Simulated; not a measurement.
input.yaml

```yaml
crystal:
  lattice:
    - [4.2673781655, 0.0, 0.0]
    - [-2.1336890828, 3.6956578989, 0.0]
    - [0.0, 0.0, 2.6159028155]
  atoms:
    - { symbol: Rh, position: [0.0, 0.0, 0.0] }
    - { symbol: Rh, position: [0.3333333333, 0.6666666667, 0.5] }
    - { symbol: Rh, position: [0.6666666667, 0.3333333333, 0.5] }
hamiltonian:
  xc: revpbe
  pseudopotentials:
    kind: paw
    paw:
      Rh: "pseudopotentials/Rh.paw"
basis:
  ecutwfc: 420
  fft_grid_basis: typed
kpoints:
  mp_grid: { grid: [9, 9, 12], shift: [0, 0, 0] }
magnetization:
  spin_polarized: false
scf:
  occupations: { method: fermi_dirac, width: 0.1 }
relax:
  max_steps: 60
  f_tol: 0.01
  cell: {}
```

Output

```
Engine: dft, x86_64-unknown-linux-gnu
Pseudopotentials: kind: paw
Pseudopotential: Rh, paw, valence charge 17, recommended cutoff 420 eV (normal) 
Functional definition: revPBE
  parameter kappa = 1.245
  parameter beta = 0.06672455060314922
  exchange = pbe_x(kappa = kappa, mu = beta*pi^2/3)
  correlation = pbe_c(beta = beta)
Crystal: 3 atoms, lattice volume = 41.255 Å³
Basis set: ecut = 420 eV, 795 PW (Γ), exchange–correlation on 60×60×36 points (8 copies of the dense FFT grid, shifted against one another)
Bands: 31, of which v1, the nominal top of the filled ones, is band 26 counted from 1 (25 counted from 0)
Symmetry: 24 space group operations
Space group: P6/mmm (ITA 191), of the structure as read, at distance tolerance 3.5e-5 Å
k-points: 84 of 972
Non-local potential: Rh, projectors of the file, l = 0: 3, l = 1: 2, l = 2: 2, l = 3: 1
PAW form: soft (Blöchl's): semilocal exchange-correlation on the pseudo side does not see the compensation charge
PAW frozen core: Rh, regenerated for the run's functional, and the local potential with it (the file was generated under x = pbe(κ = 0.804, μ = 0.2195149727645171), c = pbe(β = 0.06672455060314922))
PAW one-centre angular grid: Rh, 590 points (default); XC on 64 Gauss nodes
Initial density: superposition of atomic densities (neutral atoms: chi_scale 0, normalization atom), corrected by the library's trained network
Initial wavefunctions: pseudopotential atomic-orbital guess
Functional: x = revpbe(κ = 1.245, μ = 0.2195149727645171), c = pbe(β = 0.06672455060314922)
SCF iter   1: F=—  HF=-19223.943742 eV  |F-HF|=—  |Δ(HF+E_count)|=         —  Δρ=9.36e-3  dr2=1.29e-2  ethr=1.77e-3  ⟨swp⟩=5.1  Hψ=9070  notcnv=0
SCF iter   2: F=—  HF=-19223.946773 eV  |F-HF|=—  |Δ(HF+E_count)|=   3.03e-3  Δρ=5.16e-3  dr2=7.82e-3  ethr=2.53e-5  ⟨swp⟩=1.9  Hψ=4012  notcnv=0
SCF iter   3: F=—  HF=-19223.947327 eV  |F-HF|=—  |Δ(HF+E_count)|=   5.54e-4  Δρ=8.27e-4  dr2=3.47e-4  ethr=1.53e-5  ⟨swp⟩=1.0  Hψ=2604  notcnv=0
SCF iter   4: F=—  HF=-19223.947352 eV  |F-HF|=—  |Δ(HF+E_count)|=   2.47e-5  Δρ=3.02e-4  dr2=2.79e-5  ethr=6.80e-7  ⟨swp⟩=2.2  Hψ=4188  notcnv=0
SCF iter   5: F=—  HF=-19223.947343 eV  |F-HF|=—  |Δ(HF+E_count)|=   8.49e-6  Δρ=4.28e-5  dr2=4.14e-7  ethr=5.47e-8  ⟨swp⟩=2.1  Hψ=4186  notcnv=0
SCF iter   6: F=-19223.947343 eV  HF=-19223.947343 eV  |F-HF|=9.98e-9  |Δ(HF+E_count)|=   3.50e-8  Δρ=1.06e-5  dr2=9.83e-9  ethr=1.96e-10  ⟨swp⟩=4.0  Hψ=8943  notcnv=0
SCF 1 converged in 6 iterations: F = -19223.947343 eV  dr2 = 9.83e-9
relax step   1: F+E_penalty+E_count = -19223.94734312 eV  Δ(F+E_penalty+E_count) = +0.000e0 eV  max|allowed force component| = 2.043e-17 eV/Å  Δτ_max = 0.0000 Å  P = +17.085 GPa  Ω = 41.255 Å³  (6 SCF iters, dr2 threshold 1.00e-7 eV, accepted)
...
Initial wavefunctions: pseudopotential atomic-orbital guess (no wavefunctions were taken with the density)
iter 1 solved again at ethr=6.41e-8 eV; its pass at ethr=3.10e-3 eV (dr2=3.27e-5 eV) is discarded
SCF iter   1: F=—  HF=-19224.083412 eV  |F-HF|=—  |Δ(HF+E_count)|=         —  Δρ=9.74e-4  dr2=1.12e-5  ethr=6.41e-8  ⟨swp⟩=3.0  Hψ=15524  notcnv=0
SCF iter   2: F=—  HF=-19224.084160 eV  |F-HF|=—  |Δ(HF+E_count)|=   7.48e-4  Δρ=4.85e-4  dr2=2.57e-6  ethr=2.20e-8  ⟨swp⟩=1.0  Hψ=2604  notcnv=0
SCF iter   3: F=—  HF=-19224.084422 eV  |F-HF|=—  |Δ(HF+E_count)|=   2.62e-4  Δρ=2.83e-5  dr2=5.66e-8  ethr=5.04e-9  ⟨swp⟩=2.4  Hψ=4726  notcnv=0
SCF iter   4: F=—  HF=-19224.084423 eV  |F-HF|=—  |Δ(HF+E_count)|=   6.93e-7  Δρ=5.10e-6  dr2=2.24e-9  ethr=1.11e-10  ⟨swp⟩=2.3  Hψ=4227  notcnv=0
SCF iter   5: F=—  HF=-19224.084423 eV  |F-HF|=—  |Δ(HF+E_count)|=   1.23e-8  Δρ=1.03e-6  dr2=2.55e-10  ethr=4.40e-12  ⟨swp⟩=2.4  Hψ=4486  notcnv=0
SCF iter   6: F=-19224.084423 eV  HF=-19224.084423 eV  |F-HF|=1.09e-11  |Δ(HF+E_count)|=  2.98e-10  Δρ=1.90e-7  dr2=1.62e-11  ethr=1.00e-12  ⟨swp⟩=5.0  Hψ=10844  notcnv=0
SCF 6 converged in 6 iterations: F = -19224.084423 eV  dr2 = 1.62e-11
relax step   6: F+E_penalty+E_count = -19224.08442301 eV  Δ(F+E_penalty+E_count) = -2.161e-3 eV  max|allowed force component| = 3.084e-17 eV/Å  Δτ_max = 0.0000 Å  P = -0.019 GPa  Ω = 44.008 Å³  stress off target by 2.13e-2 GPa  SCF on the basis re-selected at this cell (its energy is not comparable with the rows above)  (6 SCF iters)
basis re-selected at this cell: Δ(F+E_penalty+E_count) = -2.161e-3 eV, ΔP = -0.019 GPa vs the last step (what re-selecting the basis moved, of the pressure what is left beyond the Pulay correction that the steps carried, after the strain that the cell walked since its last selection, with what the two solves' SCF thresholds leave and, on support functions, any second-order correction that the steps lacked; it is no measure of the basis error at this ecutwfc). This SCF's stress stands 2.13e-2 GPa from its target on what of the cell is left free (relax.cell.stress_tol is 5.00e-2 GPa) and its largest allowed force component is 3.08e-17 eV/Å (relax.f_tol is 1.00e-2 eV/Å): within both
SCF converged after 6 iterations
Free energy (F): -19224.084423 eV
Harris-Foulkes:  -19224.084423 eV  (|F-HF|=1.09e-11)
Internal energy: -19223.884636 eV  (E = F + TS)
E sigma→0 (E₀):  -19223.984530 eV
Entropy (-TS):   -0.199787 eV (-66.596 meV/atom)
Fermi energy:    20.692231 eV
--- Per-component energies (eV) ---
  E_band       = -330.138565
  E_kinetic    = 1717.036095
  E_local      = -4956.335155  (includes V_loc(G=0)·N_el)
  E_nonlocal   = 1063.914229
  E_hartree    = 1745.642606
  E_xc         = -664.385919
  E_vxc        = -833.118000  (∫ρ·V_xc dr)
  E_paw        = -10777.063317  (= ΣΔE_a)
  E_vpaw       = -812.923800  (= ΣTr[D̂ρ^β])
  E_aug_tail   = 0.002708  (compensation charges beyond the density's cutoff)
  E_ewald      = -7352.471296
  E_core_change = -0.224588  (= ΣΔE_core)
  E_smearing   = -0.199787  (= −TS)
  E_closure    = 0.000000  (closes the sum)
  Σ components = -19224.084423   (vs F -19224.084423, Δ=0.00e0)
--- Forces (eV/Å), atoms counted from 1 ---
  atom   1  Rh    -0.00000000     0.00000000     0.00000000
  atom   2  Rh     0.00000000     0.00000000     0.00000000
  atom   3  Rh    -0.00000000    -0.00000000     0.00000000
  max |Σ_I F_I| component: 1.16e-18 eV/Å
--- Stress (GPa, compression-positive) ---
       -0.018293      -0.000000       0.000000
       -0.000000      -0.018293       0.000000
        0.000000       0.000000      -0.021275
  P = ⅓ Tr σ = -0.0193 GPa (-0.193 kbar)
--- Relaxed structure (5 steps of the walk, 5 accepted, 1 SCFs on fresh bases) ---
  F+E_penalty+E_count = -19224.08442301 eV   max|allowed force component| = 3.084e-17 eV/Å   (the final SCF, on the basis selected at the relaxed cell)
  cell:  # Å, volume = 44.0080 Å³
    - [4.358194543021293, 2.948185638838407e-11, 0.0]
    - [-2.1790972715361785, 3.7743071888764113, 0.0]
    - [0.0, 0.0, 2.6753930996884314]
  atoms:
    - { symbol: Rh, position: [-3.411941737231878e-34, 2.6938785355902275e-34, 0.0] }
    - { symbol: Rh, position: [0.33333333333333337, 0.6666666666666667, 0.5] }
    - { symbol: Rh, position: [0.6666666666666666, 0.33333333333333337, 0.5] }
```

Cost: the revPBE relaxation behind this (3 atoms in its input) took 7 s (wall time) on 2 threads of Intel Xeon 6975P-C (Granite Rapids). The host was shared with other jobs. The program was a development build.
